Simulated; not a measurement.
An ordered 8-atom cell of Ga4PN3 on the zincblende lattice (P-4m2), relaxed with r2SCAN. N is surrounded by 4 Ga at 1.98–2.00 Å; Ga is surrounded by 4 N at 1.98 Å; N is surrounded by 4 Ga at 1.98 Å; Ga is surrounded by 2 N at 2.00 Å and 2 P at 2.26 Å; P is surrounded by 4 Ga at 2.26 Å.

Space group P-4m2 (No. 115). a = 3.367 Å, b = 3.367 Å, c = 9.361 Å, α = 90.00°, β = 90.00°, γ = 90.00°
```
atom  site  symmetry       x       y       z
   N    2e      2mm.  0.0000  0.0000  0.2237
  Ga    2g      2mm.  0.0000  0.5000  0.1118
   N    1b      -4m2  0.5000  0.5000  0.0000
  Ga    2g      2mm.  0.0000  0.5000  0.6607
   P    1c      -4m2  0.5000  0.5000  0.5000
```

The questions ask for values computed with an electronic-structure code on this geometry. No magnetic order and no zero-point or thermal motion; the cell was built from a prototype and may be hypothetical.

Given (8×8×4 mesh): With PBE the bands overlap by 0.35 eV (counted from 1, band 36 peaks at X and band 37 bottoms out at Γ–Z (0.10 of the way from Γ)): no gap.

**Question.** Estimate the gap with PBE+SOC on 8×8×4.

**Answer.** With PBE+SOC the bands overlap by 0.34 eV (counted from 1, band 72 peaks at X and band 73 bottoms out at Γ–Z (0.10 of the way from Γ)): no gap.

**Question.** How does the gap change from PBE to r2SCAN (8×8×4)?

**Answer.** r2SCAN gives no gap: the lowest nominally empty band dips 0.17 eV below the top of the last filled one (its bottom at Γ, the top at X), so the cell is a metal or semimetal at this level.

**Question.** How does the gap change from PBE to HSE06 (4×4×2)?

**Answer.** With HSE06 the valence top lies at X and the conduction bottom at Γ, 0.36 eV higher; the smallest vertical gap, at Γ, is 0.75 eV.

**Question.** What do these levels agree on?

**Answer.** The levels disagree on the kind of gap: indirect with HSE06; no gap with PBE, PBE+SOC, r2SCAN.

Only the levels marked +SOC include spin-orbit coupling.

The meshes of the hybrids are coarse, so their gaps aren't converged to the digits shown.
